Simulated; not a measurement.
Structure: an ordered 8-atom cell of B₄As₃N on the zincblende lattice (P-4m2), at its r2SCAN minimum. It is tetragonal, P-4m2 (No. 115); conventional cell a = 3.209 Å, c = 9.019 Å, 11.61 Å³ an atom. N is surrounded by 4 B at 1.81 Å; B is surrounded by 2 N at 1.81 Å and 2 As at 2.02 Å; As is surrounded by 4 B at 2.01–2.02 Å; B is surrounded by 4 As at 2.01–2.02 Å; As is surrounded by 4 B at 2.02 Å.

The questions ask for values computed with a plane-wave code on this geometry. (Calculated; non-magnetic; the phase may be known or hypothetical.)

Question: What gap does r2SCAN give, and where are the band edges?

Answer: The r2SCAN gap is direct at Γ: 0.48 eV.

Question: Estimate the gap with PBE on 8×8×4.

Answer: PBE gives a direct gap of 0.26 eV at Γ. The gap differs by -0.22 eV from r2SCAN's.

Question: What does PBE+SOC give for the gap (8×8×4 mesh)?

Answer: The PBE+SOC gap is direct at Γ: 0.20 eV. Spin-orbit coupling itself accounts for -0.07 eV. The gap differs by -0.28 eV from r2SCAN's.

Question: What do these levels agree on?

Answer: For gaps to 0.1 eV, spin-orbit coupling (up to 0.07 eV here) is at the margin. Among these functionals the gap stays direct.

Only the levels marked +SOC include spin-orbit coupling.

Set aside, since their points miss a band edge that the other levels read or their mesh is too coarse: HSE06, PBE0.

Time and hardware: 5 timed runs behind this (inputs of 8 atoms) took 12 to 60 s of wall time each (median 54 s), on 4 threads of Intel Xeon at 2.5 GHz (Skylake/Cascade Lake). Of these: PBE band structure, 12 s; r2SCAN single point, 16 s; PBE relaxation, 54 s; r2SCAN relaxation, 60 s. This isn't a like-for-like benchmark. The hosts were shared with other jobs. The program was a development build.
